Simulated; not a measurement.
# Ba2CaTeO6: the cell at several levels of theory

One table from this session's results is given with a row withheld; the runs are named, their logs left out.

Program: an electronic-structure code. PAW datasets, plane waves, zero pressure. (Calculated; spin-unpolarised; the phase may be known or hypothetical.)

## Starting point

Space group Fm-3m (No. 225), cubic; conventional cell a = 8.552 Å, 15.64 Å³ an atom. Ba has 12 O at 3.03 Å; Ca has 6 O at 2.28 Å; Te has 6 O at 1.99 Å; O has 1 Te at 1.99 Å and 1 Ca at 2.28 Å.

Coordinates:

```cif
data_structure
_symmetry_space_group_name_H-M 'Fm-3m'
_symmetry_Int_Tables_number 225
_cell_length_a 8.5519
_cell_length_b 8.5519
_cell_length_c 8.5519
_cell_angle_alpha 90.000
_cell_angle_beta 90.000
_cell_angle_gamma 90.000
_cell_volume 625.44
loop_
_atom_site_label
_atom_site_type_symbol
_atom_site_symmetry_multiplicity
_atom_site_Wyckoff_symbol
_atom_site_fract_x
_atom_site_fract_y
_atom_site_fract_z
_atom_site_occupancy
Ba1 Ba 8 c 0.25000 0.75000 0.75000 1
Ca1 Ca 4 a 0.00000 0.00000 0.00000 1
Te1 Te 4 b 0.50000 0.00000 0.00000 1
O1 O 24 e 0.73295 0.00000 0.00000 1
```

Set-up of the first run:

File input.yaml:

```yaml
crystal:
  lattice:
    - [0.0, 4.27594042, 4.27594042]
    - [4.27594042, 0.0, 4.27594042]
    - [4.27594042, 4.27594042, 0.0]
  atoms:
    - { symbol: Ba, position: [0.25, 0.25, 0.25] }
    - { symbol: Ba, position: [0.75, 0.75, 0.75] }
    - { symbol: Ca, position: [0.0, 0.0, 0.0] }
    - { symbol: Te, position: [0.5, 0.5, 0.5] }
    - { symbol: O, position: [0.2670517986, 0.7329482014, 0.7329482014] }
    - { symbol: O, position: [0.2670517986, 0.7329482014, 0.2670517986] }
    - { symbol: O, position: [0.7329482014, 0.2670517986, 0.7329482014] }
    - { symbol: O, position: [0.7329482014, 0.2670517986, 0.2670517986] }
    - { symbol: O, position: [0.7329482014, 0.7329482014, 0.2670517986] }
    - { symbol: O, position: [0.2670517986, 0.2670517986, 0.7329482014] }
kpoints:
  mp_grid: { grid: [6, 6, 6] }
hamiltonian:
  xc: pbe
scf:
  occupations: { method: fermi_dirac, width: 0.02 }
relax:
  f_tol: 0.005
  cell: {}
```

On the command line:

```
dft run input.yaml --threads 4 --pin off --max-ram 7372MiB --backend cpu --events-out ev --progress --plain --runs-dir out
```

Among the steps run: Relaxation with PBE; Relaxing with r2SCAN; Relaxation with PBEsol; Relaxation with LDA.

One of the session's tables, all rows but one given; the rest of the session is left out.

| level | a (Å) | volume (Å³/atom) |
| --- | --- | --- |
| PBE | ? | ? |
| r2SCAN | 8.409 | 14.867 |
| PBEsol | 8.369 | 14.655 |
| LDA | 8.280 | 14.190 |

**Question.** Estimate the row for PBE.

The run gave: a (Å): 8.488; volume (Å³/atom): 15.287. In the column «a (Å)» it is the highest.

The volume runs from LDA (least) to PBE (most), a spread of 7.7 %, or 2.5 % in length if all axes shared it alike.

Wall time of the runs with 10 atoms in the input: PBE relaxation, 10 s; PBEsol relaxation, 12 s; LDA relaxation, 14 s; r2SCAN relaxation, 15 s. They ran on 4 threads of Arm Neoverse V2. This isn't a like-for-like benchmark. The hosts were shared, so the times are rough. The program was a development build.
